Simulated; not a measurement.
# KMgH3: the cost of one run

Program: an electronic-structure code. Level of theory: DFT, PBE, plane-wave PAW, default files, scalar-relativistic, as far as a step names no other. These are calculated values, not measurements.

1 further run of the same task is left out (set aside as unsound or not needed).

## Step 1: Starting point

Symmetry: Pm-3m, No. 221, cubic system. The conventional cell has a = 4.025 Å, b = 4.025 Å, c = 4.025 Å, α = 90.00°, β = 90.00°, γ = 90.00°. Around K (site symmetry m-3m) lie 12 H at 2.85 Å. Around Mg (site symmetry m-3m) lie 6 H at 2.01 Å. Around H (site symmetry 4/mmm) lie 2 Mg at 2.01 Å and 4 K at 2.85 Å.

As a file:

```cif
data_structure
_symmetry_space_group_name_H-M 'P 1'
_symmetry_Int_Tables_number 1
_cell_length_a 4.0250
_cell_length_b 4.0250
_cell_length_c 4.0250
_cell_angle_alpha 90.000
_cell_angle_beta 90.000
_cell_angle_gamma 90.000
_cell_volume 65.21
loop_
_atom_site_label
_atom_site_type_symbol
_atom_site_fract_x
_atom_site_fract_y
_atom_site_fract_z
_atom_site_occupancy
K1 K 0.00000 0.00000 0.00000 1
Mg1 Mg 0.50000 0.50000 0.50000 1
H1 H 0.00000 0.50000 0.50000 1
H2 H 0.50000 0.00000 0.50000 1
H3 H 0.50000 0.50000 0.00000 1
```

The earlier run gave: gap on the mesh 2.84 eV, largest force 0.000 eV/Å, pressure 0.0 GPa.

Site by site (atoms counted from 1):

| site | atoms | first shell | V_zz (10²¹ V/m²) | η | C_Q (MHz) |
| --- | --- | --- | --- | --- | --- |
| K | 1 | 12 H at 2.85 Å | 0.00 | – | 0 (³⁹K) |
| Mg | 2 | 6 H at 2.01 Å | 0.00 | – | 0 (²⁵Mg) |
| H | 3, 4, 5 | 2 Mg at 2.01 Å, angle 180°; also 4 K at 2.85 Å | 0.50 | 0.00 | 0.034 (²H) |

V_zz is the principal component of the electric field gradient with the largest magnitude, η = (V_xx − V_yy)/V_zz and C_Q = eQV_zz/h. Nuclear quadrupole moments: year-2017 set (Pyykkö).

## Step 2: Trying other settings (scf.algorithm = density_mixing)

input.yaml reads:

```yaml
crystal:
  lattice:
    - [4.025, 0.0, 0.0]
    - [0.0, 4.025, 0.0]
    - [0.0, 0.0, 4.025]
  atoms:
    - { symbol: K, position: [0.0, 0.0, 0.0] }
    - { symbol: Mg, position: [0.5, 0.5, 0.5] }
    - { symbol: H, position: [0.0, 0.5, 0.5] }
    - { symbol: H, position: [0.5, 0.0, 0.5] }
    - { symbol: H, position: [0.5, 0.5, 0.0] }
kpoints:
  mp_grid: { grid: [7, 7, 7] }
scf:
  occupations: { method: fermi_dirac, width: 0.02 }
  algorithm: density_mixing
hamiltonian:
  xc: pbe
  pseudopotentials: { kind: paw }
output:
  forces: true
  stress: true
  populations: true
  efg:
    quadrupole_moments_barn: { K: 0.0603, Mg: 0.1994, H: 0.00285783 }
    contact_densities: true
```

Started as:

```
dft run input.yaml --threads 1 --pin off --max-ram 2560MiB --backend cpu --events-out ev --progress --plain --runs-dir out
```

**Question.** How long does this run take on 1 thread of Arm Neoverse V1, shared host, and how much memory does it need?

About 3 s, with a peak of 0.32 GiB.
